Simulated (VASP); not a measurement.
# Sc (an interface model) in VASP: further runs

One crystal, Sc (an interface model), is run at these levels: PBEsol; tasks: relaxation of cell and atoms, single point.

Program: VASP 6.6.1. These are calculated values, not measurements. Logs are shortened: lines on timing, memory, paths and dates and some standing lists are left out, and cuts for length are marked.

## (1) The crystal as given

The cell holds a interface, 12 atoms: a = 3.273 Å, b = 3.273 Å, c = 30.569 Å, α = 90.00°, β = 90.00°, γ = 120.00°.

The cell was built by a generator and needn't be a form met in nature.

## (2) Relaxation of cell and atoms, PBEsol

The input, INCAR:

```
SYSTEM = Sc
PREC     = Accurate       ! precision mode
ENCUT    = 520            ! plane-wave cutoff, eV
EDIFF    = 1E-6           ! SCF threshold, eV
ISMEAR   = 1              ! smearing method
SIGMA    = 0.1            ! smearing width, eV
LREAL    = .False.        ! projectors in reciprocal space
LASPH    = .True.         ! aspherical terms in the spheres
NELM     = 120            ! most SCF steps
ALGO     = Normal         ! electronic algorithm
ISIF     = 3              ! what is computed and relaxed
LWAVE    = .False.        ! write WAVECAR
LCHARG   = .False.        ! write CHGCAR
GGA      = PS             ! functional
IBRION   = 2              ! ionic algorithm
NSW      = 90             ! ionic steps
EDIFFG   = -0.01          ! ionic threshold
LATTICE_CONSTRAINTS= .FALSE. .FALSE. .TRUE.
KPAR     = 4
```

The input, KPOINTS:

```
Automatic mesh
0
Gamma
  16 16 3
  0 0 0
```

The input, POSCAR:

```
Sc
1.0
    3.2731408400      0.0000000000      0.0000000000
   -1.6365704200      2.8346231400      0.0000000000
    0.0000000000      0.0000000000     30.5693336900
Sc
12
Direct
    0.0000000000      0.0000000000      0.0000000000
    0.3333330000      0.6666670000      0.0833333300
    0.0000000000      0.0000000000      0.1666666700
    0.3333330000      0.6666670000      0.2500000000
    0.6666670000      0.3333330000      0.3333333300
    0.0000000000      0.0000000000      0.4166666700
    0.6666670000      0.3333330000      0.5000000000
    0.0000000000      0.0000000000      0.5833333300
    0.3333330000      0.6666670000      0.6666666700
    0.6666670000      0.3333330000      0.7500000000
    0.3333330000      0.6666670000      0.8333333300
    0.6666670000      0.3333330000      0.9166666700
```

Potentials or basis: VASP PAW PBE potentials, release 64 (Sc_sv).

The run is started by

```
$ cat potpaw_PBE.64/Sc_sv/POTCAR > POTCAR
$ mpirun -np 4 vasp_std > vasp.out
```

OUTCAR:

```text
SYSTEM = Sc
   PREC = Accurate
   ENCUT = 520
   EDIFF = 1E-6
   ISMEAR = 1
   LREAL = .False.
   LASPH = .True.
   NELM = 120
   ISIF = 3
   GGA = PS
   IBRION = 2
   NSW = 90
   EDIFFG = -0.01

 ion  position               nearest neighbor table
   1  0.000  0.000  0.000-   2 3.17  12 3.17  12 3.17   2 3.17  12 3.17   2 3.17
   2  0.333  0.667  0.083-   1 3.17   3 3.17   1 3.17   1 3.17   3 3.17   3 3.17
   3  0.000  0.000  0.167-   4 3.17   2 3.17   4 3.17   4 3.17   2 3.17   2 3.17
   4  0.333  0.667  0.250-   3 3.17   5 3.17   5 3.17   3 3.17   3 3.17   5 3.17
   5  0.667  0.333  0.333-   4 3.17   4 3.17   6 3.17   6 3.17   6 3.17   4 3.17
   6  0.000  0.000  0.417-   7 3.17   5 3.17   7 3.17   7 3.17   5 3.17   5 3.17
   7  0.667  0.333  0.500-   6 3.17   8 3.17   6 3.17   8 3.17   6 3.17   8 3.17
   8  0.000  0.000  0.583-   7 3.17   9 3.17   7 3.17   7 3.17   9 3.17   9 3.17
   9  0.333  0.667  0.667-  10 3.17  10 3.17   8 3.17   8 3.17   8 3.17  10 3.17
  10  0.667  0.333  0.750-   9 3.17  11 3.17   9 3.17  11 3.17   9 3.17  11 3.17
  11  0.333  0.667  0.833-  10 3.17  10 3.17  12 3.17  12 3.17  10 3.17  12 3.17
  12  0.667  0.333  0.917-   1 3.17  11 3.17  11 3.17   1 3.17   1 3.17  11 3.17

  LATTYP: Found a hexagonal cell.
 ALAT       =     3.2731408400
 C/A-ratio  =     9.3394495331

  Lattice vectors:

 A1 = (   3.2731408400,   0.0000000000,   0.0000000000)
 A2 = (  -1.6365704200,   2.8346231400,   0.0000000000)
 A3 = (   0.0000000000,   0.0000000000,  30.5693336900)

Analysis of symmetry for initial positions (statically):
=====================================================================
 Subroutine PRICEL returns following result:

  LATTYP: Found a trigonal (rhomboedric) cell.
 ALAT       =    10.3635286198
 COS(alpha) =     0.9501248615

  Lattice vectors:

 A1 = (  -0.0000016366,   1.8897497049, -10.1897777948)
 A2 = (   1.6365687834,  -0.9448734351, -10.1897777948)
 A3 = (  -1.6365671469,  -0.9448762697, -10.1897781005)

   3 primitive cells build up your supercell.

 Routine SETGRP: Setting up the symmetry group for a
 hexagonal supercell.

 Subroutine GETGRP returns: Found 12 space group operations
 (whereof  6 operations were pure point group operations)
 out of a pool of 24 trial point group operations.

The static configuration has the point symmetry C_3v.
 The point group associated with its full space group is D_3d.

Analysis of symmetry for dynamics (positions and initial velocities):
=====================================================================
 Subroutine PRICEL returns following result:

  LATTYP: Found a trigonal (rhomboedric) cell.
 ALAT       =    10.3635286198
 COS(alpha) =     0.9501248615

  Lattice vectors:

 A1 = (  -0.0000016366,   1.8897497049, -10.1897777948)
 A2 = (   1.6365687834,  -0.9448734351, -10.1897777948)
 A3 = (  -1.6365671469,  -0.9448762697, -10.1897781005)

   3 primitive cells build up your supercell.

 Routine SETGRP: Setting up the symmetry group for a
 hexagonal supercell.

 Subroutine GETGRP returns: Found 12 space group operations
 (whereof  6 operations were pure point group operations)
 out of a pool of 24 trial point group operations.

The dynamic configuration has the point symmetry C_3v.
 The point group associated with its full space group is D_3d.

 Subroutine INISYM returns: Found 12 space group operations
 (whereof  6 operations are pure point group operations),
 and found     3 'primitive' translations

----------------------------------------------------------------------------------------

                                     Primitive cell

  volume of cell :      94.5419

  direct lattice vectors                    reciprocal lattice vectors
    -0.000001637  1.889749705-10.189777795    -0.000000302  0.352780407 -0.032712522
     1.636568783 -0.944873435-10.189777795     0.305517562 -0.176389936 -0.032712522
    -1.636567147 -0.944876270-10.189778100    -0.305517251 -0.176390465 -0.032712522

  length of vectors
    10.363528620 10.363528101 10.363528401     0.354293839  0.354294368  0.354294363

  position of ions in fractional coordinates (direct lattice)
     0.000000000  0.000000000  0.000000000
     0.583333330  0.583333330  0.583333330
     0.833333330  0.833333330  0.833333330
     0.416666670  0.416666670  0.416666670

  ion indices of the primitive-cell ions
   primitive index   ion index
                 1           1
                 2           6
                 3           3
                 4           8

----------------------------------------------------------------------------------------

 KPOINTS: Automatic mesh

Automatic generation of k-mesh.
 Grid dimensions read from file:
 generate k-points for:   16   16    3

 Generating k-lattice:

  Cartesian coordinates                     Fractional coordinates (reciprocal lattice)
     0.019094809  0.011024393  0.000000000     0.062500000  0.000000000  0.000000000
     0.000000000  0.022048786  0.000000000     0.000000000  0.062500000  0.000000000
     0.000000000  0.000000000  0.010904174     0.000000000  0.000000000  0.333333333

  Length of vectors
     0.022048786  0.022048786  0.010904174

  Shift w.r.t. Gamma in fractional coordinates (k-lattice)
     0.000000000  0.000000000  0.000000000

 Subroutine IBZKPT returns following result:
 ===========================================

 Found     81 irreducible k-points:

 Following reciprocal coordinates:
            Coordinates               Weight
  0.000000  0.000000  0.000000      1.000000
  0.062500  0.000000  0.000000      6.000000
  0.125000  0.000000  0.000000      6.000000
  0.187500 -0.000000  0.000000      6.000000
  0.250000  0.000000  0.000000      6.000000
  0.312500 -0.000000  0.000000      6.000000
[... 16 lines left out ...]
  0.187500  0.187500  0.000000      6.000000
  0.250000  0.187500  0.000000     12.000000
 [... further k-points ...]
   k-points           NKPTS =     81   k-points in BZ     NKDIM =     81   number of bands    NBANDS=     79
   number of dos      NEDOS =    301   number of ions     NIONS =     12
   total plane-waves  NPLWV = 138240
   dimension x,y,z NGX =    24 NGY =   24 NGZ =  240
   dimension x,y,z NGXF=    48 NGYF=   48 NGZF=  480
   ions per type =              12
   NGX,Y,Z   is equivalent  to a cutoff of  12.19, 12.19, 13.05 a.u.
   NGXF,Y,Z  is equivalent  to a cutoff of  24.38, 24.38, 26.10 a.u.
 SYSTEM =  Sc
   PREC   = accura    normal or accurate (medium, high low for compatibility)
   ISTART =      0    job   : 0-new  1-cont  2-samecut
   ICHARG =      2    charge: 1-file 2-atom 10-const
   ISPIN  =      1    spin polarized calculation?
   LNONCOLLINEAR =      F non collinear calculations
   LSORBIT =      F    spin-orbit coupling
   LASPH  =      T    aspherical Exc in radial PAW
   ENCUT  =  520.0 eV  38.22 Ry    6.18 a.u.   6.09  6.09 56.84*2*pi/ulx,y,z
   NELM   =    120;   NELMIN=  2; NELMDL= -5     # of ELM steps
   EDIFF  = 0.1E-05   stopping-criterion for ELM
   LREAL  =      F    real-space projection
   EDIFFG = -.1E-01   stopping-criterion for IOM
   NSW    =     90    number of steps for IOM
   IBRION =      2    ionic relax: 0-MD 1-quasi-New 2-CG
   NFREE  =      1    steps in history (QN), initial steepest desc. (CG)
   ISIF   =      3    stress and relaxation
   ISYM   =      2    0-nonsym 1-usesym 2-fastsym
   POTIM  = 0.5000    time-step for ionic-motion
   TEBEG  =    0.0;   TEEND  =   0.0 temperature during run
   PSTRESS=    0.0 pullay stress
   NELECT =     132.0000    total number of electrons
   NUPDOWN=      -1.0000    fix difference up-down
   EMIN   =  10.00;   EMAX   =-10.00  energy-range for DOS
   EFERMI =   0.00;   METHOD = LEGACY
   ISMEAR =     1;   SIGMA  =   0.10  broadening in eV -4-tet -1-fermi 0-gaus
   EFERMI_NEDOS =   21; number of points for ismear=-14 and -15
   IALGO  =     38    algorithm
   IMIX   =      4    mixing-type and parameters
     AMIX     =   0.40;   BMIX     =  1.00
     AMIX_MAG =   1.60;   BMIX_MAG =  1.00
  volume/ion in A,a.u.               =      23.64       159.50
  Fermi-wavevector in a.u.,A,eV,Ry     =   1.268676  2.397450 21.899113  1.609539
  Thomas-Fermi vector in A             =   2.401758
   LORBIT       =      0    0 simple, 1 ext, 2 COOP (PROOUT), +10 PAW based schemes
   GGA     = PS    functional components
   LHFCALC =     F    Hartree Fock is set to
   AEXX    =    0.0000 exact exchange contribution
   IVDW    =     0    specifies the selected vdW correction
   LEPSILON=     F    determine dielectric tensor
   LRPA    =     F    only Hartree local field effects (RPA)
 conjugate gradient relaxation of ions
 non-spin polarized calculation
 Methfessel and Paxton  Order N= 1 SIGMA  =   0.10
  energy-cutoff  :      520.00
  volume of cell :      283.63
 maximum number of plane-waves:      7721
   NGX = 13   NGY = 13   NGZ =113

--------------------------------------- Ionic step        1  -------------------------------------------

 number of electron     132.0000040 magnetization

 Free energy of the ion-electron system (eV)
  ---------------------------------------------------
  ext. energy  EPLUGINS =         0.00000000
  ---------------------------------------------------
  free energy    TOTEN  =       -78.96277004 eV

  energy without entropy =      -78.96374256  energy(sigma->0) =      -78.96309422

------------------------ aborting loop because EDIFF is reached ----------------------------------------

  FORCE on cell =-STRESS in cart. coord.  units (eV):
  Direction    XX          YY          ZZ          XY          YZ          ZX
  --------------------------------------------------------------------------------------
  -------------------------------------------------------------------------------------
  Total       -1.2590317     -1.2590317      1.5025855     -0.0000000      0.0000000      0.0000000
  in kB       -7.1121555     -7.1121556      8.4879690     -0.0000000      0.0000000      0.0000000
  external PRESSURE =      -1.9121141 kB  Pullay stress =       0.0000000 kB
[... 169 lines left out ...]
  energy  without entropy=      -78.9785507422  energy(sigma->0) =      -78.97797170

--------------------------------------- Ionic step        5  -------------------------------------------

 number of electron     132.0000032 magnetization

 Free energy of the ion-electron system (eV)
  ---------------------------------------------------
  ext. energy  EPLUGINS =         0.00000000
  ---------------------------------------------------
  free energy    TOTEN  =       -78.97963503 eV

  energy without entropy =      -78.98037640  energy(sigma->0) =      -78.97988215

 E-fermi :   3.8140     XC(G=0): -10.1276

 val. band max:        3.8135159994   @ k =   0.2500   0.1875   0.0000
 cond. band min:       3.8140753049   @ k =   0.0000   0.1875   0.3333
 fundamental gap:      0.0005593055
 Fermi energy:         3.8140022182

 k-point     1 :       0.0000    0.0000    0.0000
  band No.  band energies     occupation
      1     -45.3428      2.00000
      2     -45.3417      2.00000
      3     -45.3417      2.00000
      4     -45.3080      2.00000
      5     -45.3080      2.00000
      6     -45.3057      2.00000
[... 1933 lines left out ...]
     77       4.7565     -0.00000
     78       4.7975     -0.00000

 [... further k-points ...]

 [bands above 78 left out]

------------------------ aborting loop because EDIFF is reached ----------------------------------------

  FORCE on cell =-STRESS in cart. coord.  units (eV):
  Direction    XX          YY          ZZ          XY          YZ          ZX
  --------------------------------------------------------------------------------------
  -------------------------------------------------------------------------------------
  Total       -1.6197413     -1.6197413      0.0556756     -0.0000000      0.0000000      0.0000000
  in kB       -9.0787255     -9.0787257      0.3120644     -0.0000000      0.0000000      0.0000000
  external PRESSURE =      -5.9484623 kB  Pullay stress =       0.0000000 kB
[... 27 lines left out ...]
  FREE ENERGIE OF THE ION-ELECTRON SYSTEM (eV)
  ---------------------------------------------------
  free  energy   TOTEN  =       -78.9796350302 eV

  energy  without entropy=      -78.9803763997  energy(sigma->0) =      -78.97988215

 reached required accuracy - stopping structural energy minimisation
```

Run time: 29 min. Hardware: 4 MPI ranks of Intel Xeon Platinum 8488C (Sapphire Rapids), shared host; peak memory 1.2 GiB.

Results:

```
Free energy                            : -78.9796 eV
Relaxed volume                         : 23.82 Å³/atom
Relaxed cell                           : a = 3.273 Å, b = 3.273 Å, c = 30.809 Å, α = 90.00°, β = 90.00°, γ = 120.00°
Space group after relaxing (to 0.05 Å) : R-3m (No. 166)
Energy gained by relaxing              : 1.4 meV/atom
Ionic steps                            : 5
Pressure after relaxing                : -0.6 GPa
Largest force after relaxing           : 0.008 eV/Å
Band gap on the k mesh                 : none (metal or under the smearing width)
```

Forces in eV/Å, atoms in the order of the input:
```
Sc   0.000  0.000  0.007
Sc   0.000  0.000 -0.008
Sc   0.000  0.000  0.008
Sc   0.000  0.000 -0.007
Sc   0.000  0.000  0.007
Sc   0.000  0.000 -0.008
Sc   0.000  0.000  0.008
Sc   0.000  0.000 -0.007
Sc   0.000  0.000  0.007
Sc   0.000  0.000 -0.008
Sc   0.000  0.000  0.008
Sc   0.000  0.000 -0.007
```

Stress tensor (GPa, compression positive):
```
-0.91  0.00  0.00
 0.00 -0.91  0.00
 0.00  0.00  0.03
```

Step by step:
| step | energy change (eV) | largest force (eV/Å) | pressure (GPa) | volume (Å³) |
| --- | --- | --- | --- | --- |
| 1 | 0.0000 | 0.1044 | -0.19 | 283.63 |
| 2 | -0.0101 | 0.0767 | -0.51 | 285.34 |
| 3 | -0.0123 | 0.0571 | -0.75 | 286.62 |
| 4 | -0.0149 | 0.0374 | -0.71 | 286.36 |
| 5 | -0.0169 | 0.0078 | -0.59 | 285.85 |

Final structure:
```
Sc
1.0
     3.27314    0.00000    0.00000
    -1.63657    2.83462    0.00000
     0.00000    0.00000   30.80855
Sc
12
Cartesian
  0.0000 0.0000 0.0179
  0.0000 1.8897 2.5887
  0.0000 0.0000 5.1134
  0.0000 1.8897 7.6843
  1.6366 0.9449 10.2874
  0.0000 0.0000 12.8582
  1.6366 0.9449 15.3830
  0.0000 0.0000 17.9538
  0.0000 1.8897 20.5569
  1.6366 0.9449 23.1277
  0.0000 1.8897 25.6525
  1.6366 0.9449 28.2233
```

Caveat: the PAW data sets were made with another functional, which shifts forces and pressure a little.

## (3) Single point, PBEsol

This run uses another cell than the first one, of 23.82 Å³/atom, 1.008 times its volume.

The input, INCAR:

```
SYSTEM = Sc
PREC = Accurate
ENCUT = 520
EDIFF = 1E-6
ISMEAR = 1
SIGMA = 0.1
LREAL = .False.
LASPH = .True.
NELM = 60
ALGO = Normal
ISIF = 2
LWAVE = .False.
LCHARG = .False.
GGA = PS
NBANDS = 78
KPAR = 4
```

The input, KPOINTS:

```
regular mesh
0
Gamma
  16 16 3
  0 0 0
```

The input, POSCAR:

```
Sc                                      
1.0
    3.2731408400      0.0000000000      0.0000000000
   -1.6365704200      2.8346231400      0.0000000000
    0.0000000000      0.0000000000     30.8085542745
  Sc            
    12
Direct
     0.0000000000000000    0.0000000000000000    0.0005802818434222
     0.3333330000000032    0.6666669999999968    0.0840251124514653
     0.0000000000000000    0.0000000000000000    0.1659748875485347
     0.3333330000000032    0.6666669999999968    0.2494197181565778
     0.6666669999999968    0.3333330000000032    0.3339136118434243
     0.0000000000000000    0.0000000000000000    0.4173584524514611
     0.6666669999999968    0.3333330000000032    0.4993082175485368
     0.0000000000000000    0.0000000000000000    0.5827530481565800
     0.3333330000000032    0.6666669999999968    0.6672469518434200
     0.6666669999999968    0.3333330000000032    0.7506917824514632
     0.3333330000000032    0.6666669999999968    0.8326415475485389
     0.6666669999999968    0.3333330000000032    0.9160863881565758
```

Potentials or basis: VASP PAW PBE potentials, release 64 (Sc_sv).

The run is started by

```
$ cat potpaw_PBE.64/Sc_sv/POTCAR > POTCAR
$ mpirun -np 4 vasp_std > vasp.out
```

Wall time 9.8 min (4 MPI ranks of Intel Xeon Platinum 8488C (Sapphire Rapids), shared host); peak memory 1.1 GiB.

It converged, with:

- Free energy: -78.9807 eV
- Pressure: -0.6 GPa
- Largest force: 0.009 eV/Å
- Band gap on the k mesh: none (metal or under the smearing width)

Forces in eV/Å, atoms in the order of the input:
```
Sc   0.000  0.000  0.009
Sc   0.000  0.000 -0.006
Sc   0.000  0.000  0.006
Sc   0.000  0.000 -0.009
Sc   0.000  0.000  0.009
Sc   0.000  0.000 -0.006
Sc   0.000  0.000  0.006
Sc   0.000  0.000 -0.009
Sc   0.000  0.000  0.009
Sc   0.000  0.000 -0.006
Sc   0.000  0.000  0.006
Sc   0.000  0.000 -0.009
```

Stress tensor (GPa, compression positive):
```
-0.91  0.00  0.00
 0.00 -0.91  0.00
 0.00  0.00  0.03
```

Levels at points of the mesh, in eV from the Fermi level:
```tsv
k point	band 64	band 65	band 66	band 67	band 68	band 69
(0.00, 0.00, 0.00)	0.65	0.65	0.91	0.95	1.35	1.35
(0.50, 0.00, 0.00)	-0.44	-0.44	-0.29	-0.18	-0.18	-0.06
```

Caveat: the PAW data sets were made with another functional, which shifts forces and pressure a little.
